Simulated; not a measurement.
# GdN (rocksalt): a single-point run

Wanted: a converged single-point run for GdN (rocksalt), and a check of what comes out. The structure is shown as the input types it.

Computed with an electronic-structure code (DFT PBE, scalar-relativistic, plane waves, PAW, unless a step's input says otherwise).

3 further runs of the same task are left out: 2 that didn't finish, 1 set aside as unsound or not needed. Runs told in other sessions of the task aren't counted.

## (1) The structure to begin with

It takes space group Fm-3m (No. 225, cubic). Conventional cell: a = 3.988 Å, b = 3.988 Å, c = 3.988 Å, α = 90.00°, β = 90.00°, γ = 90.00°. Gd (site symmetry m-3m) is surrounded by 6 N at 1.99 Å. N (site symmetry m-3m) is surrounded by 6 Gd at 1.99 Å.

Coordinates:

```cif
data_structure
_symmetry_space_group_name_H-M 'P 1'
_symmetry_Int_Tables_number 1
_cell_length_a 2.8203
_cell_length_b 2.8203
_cell_length_c 2.8203
_cell_angle_alpha 60.000
_cell_angle_beta 60.000
_cell_angle_gamma 60.000
_cell_volume 15.86
loop_
_atom_site_label
_atom_site_type_symbol
_atom_site_fract_x
_atom_site_fract_y
_atom_site_fract_z
_atom_site_occupancy
Gd1 Gd 0.50000 0.50000 0.50000 1
N1 N 0.00000 0.00000 0.00000 1
```

## (2) Running it

The input, input.yaml:

```yaml
crystal:
  lattice:
    - [0.0, 1.99423873, 1.99423873]
    - [1.99423873, 0.0, 1.99423873]
    - [1.99423873, 1.99423873, 0.0]
  atoms:
    - { symbol: Gd, position: [0.5, 0.5, 0.5], spin: 7.0 }
    - { symbol: "N", position: [0.0, 0.0, 0.0] }
basis:
  ecutwfc: 420
  ecutrho_ratio: 4
kpoints:
  mp_grid: { grid: [12, 12, 12] }
hamiltonian:
  xc: pbe
scf:
  occupations: { method: gaussian, width: 0.05 }
  max_iter: 80
output:
  forces: true
  stress: true
magnetization:
  spin_polarized: true
```

Command:

```sh
$ dft run input.yaml --threads 4 --pin off --max-ram 7168MiB --backend cpu --events-out ev --progress --plain --runs-dir out
```

**Question.** How will this run end, and is anything wrong with its input?

The program finished normally. It gives a pressure of 333 GPa, which is large; a structure far from rest gives such values too, whatever the setting.

The structure was scaled down until the atoms press into each other. The shortest distance in the input is 1.99 Å, between atoms 1 (Gd) and 2 (N).

Fix: use the intended lattice or bond lengths.
